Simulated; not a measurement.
## Relaxing bismuth (diamond)

The calculation used DFT, RPBE, plane waves (420 eV) with PAW, scalar-relativistic. The PAW files were generated under PBE, with cores re-solved for the functional.

k-point mesh 8×8×8, Fermi-Dirac smearing 0.1 eV, no spin polarisation. Cell and atoms relax.

Starting structure:

```xyz
2
Lattice="0.0000 3.5033 3.5033 3.5033 0.0000 3.5033 3.5033 3.5033 0.0000" Properties=species:S:1:pos:R:3 pbc="T T T"
Bi    0.8758    0.8758    0.8758
Bi    6.1308    6.1308    6.1308
```

Q: What cell does the relaxation end in?

A: Fd-3m with a = 7.381 Å; 50.26 Å³ per atom against 43.00 at the start (16.9 %).

Q: How much energy does the relaxation gain?

A: 112.3 meV per atom.

Path of the relaxation (the plane waves are chosen anew near the end, which can shift the energy a little):

| step | E − E(final) (meV/atom) | V (Å³/atom) | P (GPa) | max force (eV/Å) |
| --- | --- | --- | --- | --- |
| 0 | 112.30 | 42.996 | 5.69 | 0.000 |
| 1 | 1.45 | 49.596 | 0.36 | 0.000 |
| 2 | 0.81 | 50.117 | 0.08 | 0.000 |
| 3 | 0.79 | 50.262 | 0.00 | 0.000 |
| 4 | 0.00 | 50.262 | 0.00 | 0.000 |

Timing: the RPBE relaxation behind this (2 atoms in its input) took 6.8 s of wall time on 2 threads (processor not recorded). The program was a development build.
